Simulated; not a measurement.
An input:

```yaml
crystal:
  lattice:
    - [2.5725744357, 0.0, 0.0]
    - [0.0, 2.5725744357, 0.0]
    - [0.0, 0.0, 2.5725744357]
  atoms:
    - { symbol: Ir, position: [0.0, 0.0, 0.0] }
hamiltonian:
  xc: pbe
  pseudopotentials:
    kind: paw
    paw:
      Ir: "pseudopotentials/Ir.paw"
basis:
  ecutwfc: 420
  fft_grid_basis: typed
kpoints:
  mp_grid: { grid: [20, 20, 20], shift: [0, 0, 0] }
magnetization:
  spin_polarized: false
scf:
  occupations: { method: fermi_dirac, width: 0.1 }
```

and its output:

```
Engine: dft, x86_64-unknown-linux-gnu
Pseudopotentials: kind: paw
Pseudopotential: Ir, paw, valence charge 17, recommended cutoff 420 eV (normal) 
Functional definition: PBE
  parameter kappa = 0.804
  parameter beta = 0.06672455060314922
  exchange = pbe_x(kappa = kappa, mu = beta*pi^2/3)
  correlation = pbe_c(beta = beta)
Crystal: 1 atoms, lattice volume = 17.026 Å³
Basis set: ecut = 420 eV, 341 PW (Γ)
Bands: 13, of which v1, the nominal top of the filled ones, is band 9 counted from 1 (8 counted from 0)
Symmetry: 48 space group operations
Space group: Pm-3m (ITA 221), of the structure as read, at distance tolerance 2.6e-5 Å
k-points: 286 of 8000
Non-local potential: Ir, projectors of the file, l = 0: 3, l = 1: 2, l = 2: 2, l = 3: 1
PAW form: soft (Blöchl's): semilocal exchange-correlation on the pseudo side does not see the compensation charge
PAW one-centre angular grid: Ir, 590 points (default); XC on 64 Gauss nodes
Initial density: superposition of atomic densities (neutral atoms: chi_scale 0, normalization atom), corrected by the library's trained network
Initial wavefunctions: pseudopotential atomic-orbital guess
Functional: x = pbe(κ = 0.804, μ = 0.2195149727645171), c = pbe(β = 0.06672455060314922)
SCF iter   1: F=—  HF=-11934.332738 eV  |F-HF|=—  |Δ(HF+E_count)|=         —  Δρ=2.18e-3  dr2=4.15e-4  ethr=1.77e-3  ⟨swp⟩=4.9  Hψ=19388  notcnv=0
SCF iter   2: F=—  HF=-11934.333361 eV  |F-HF|=—  |Δ(HF+E_count)|=   6.24e-4  Δρ=1.23e-3  dr2=1.28e-4  ethr=2.44e-6  ⟨swp⟩=2.6  Hψ=8070  notcnv=0
SCF iter   3: F=—  HF=-11934.333691 eV  |F-HF|=—  |Δ(HF+E_count)|=   3.29e-4  Δρ=2.30e-4  dr2=7.00e-6  ethr=7.51e-7  ⟨swp⟩=2.0  Hψ=4816  notcnv=0
SCF iter   4: F=—  HF=-11934.333693 eV  |F-HF|=—  |Δ(HF+E_count)|=   2.77e-6  Δρ=3.99e-5  dr2=8.38e-8  ethr=4.12e-8  ⟨swp⟩=2.0  Hψ=4963  notcnv=0
iter 5 did not close the SCF: its close was put off for the readings that it lacked (scf_convergence_deferred on its scf_iter line)
SCF iter   5: F=-11934.333693 eV  HF=-11934.333693 eV  |F-HF|=1.78e-9  |Δ(HF+E_count)|=   1.11e-7  Δρ=5.54e-6  dr2=3.82e-9  ethr=4.93e-10  ⟨swp⟩=2.1  Hψ=5939  notcnv=0
SCF iter   6: F=-11934.333693 eV  HF=-11934.333693 eV  |F-HF|=2.91e-11  |Δ(HF+E_count)|=  4.84e-10  Δρ=1.53e-6  dr2=1.54e-10  ethr=2.25e-11  ⟨swp⟩=1.0  Hψ=9747  notcnv=0
SCF 1 converged in 6 iterations: F = -11934.333693 eV  dr2 = 1.54e-10
SCF converged after 6 iterations
Free energy (F): -11934.333693 eV
Harris-Foulkes:  -11934.333693 eV  (|F-HF|=2.91e-11)
Internal energy: -11934.284401 eV  (E = F + TS)
E sigma→0 (E₀):  -11934.309047 eV
Entropy (-TS):   -0.049292 eV (-49.292 meV/atom)
Fermi energy:    20.219506 eV
--- Per-component energies (eV) ---
  E_band       = -163.539284
  E_kinetic    = 621.497083
  E_local      = -1361.141381  (includes V_loc(G=0)·N_el)
  E_nonlocal   = 74.432031
  E_hartree    = 516.247630
  E_xc         = -266.603729
  E_vxc        = -298.237232  (∫ρ·V_xc dr)
  E_paw        = -9223.854130  (= ΣΔE_a)
  E_vpaw       = -232.585441  (= ΣTr[D̂ρ^β])
  E_aug_tail   = 0.000067  (compensation charges beyond the density's cutoff)
  E_ewald      = -2294.861973
  E_smearing   = -0.049292  (= −TS)
  E_closure    = 0.000000  (closes the sum)
  Σ components = -11934.333693   (vs F -11934.333693, Δ=0.00e0)
```

Run time: the run behind this took 7.3 s on one thread (processor not recorded). The program was a development build.
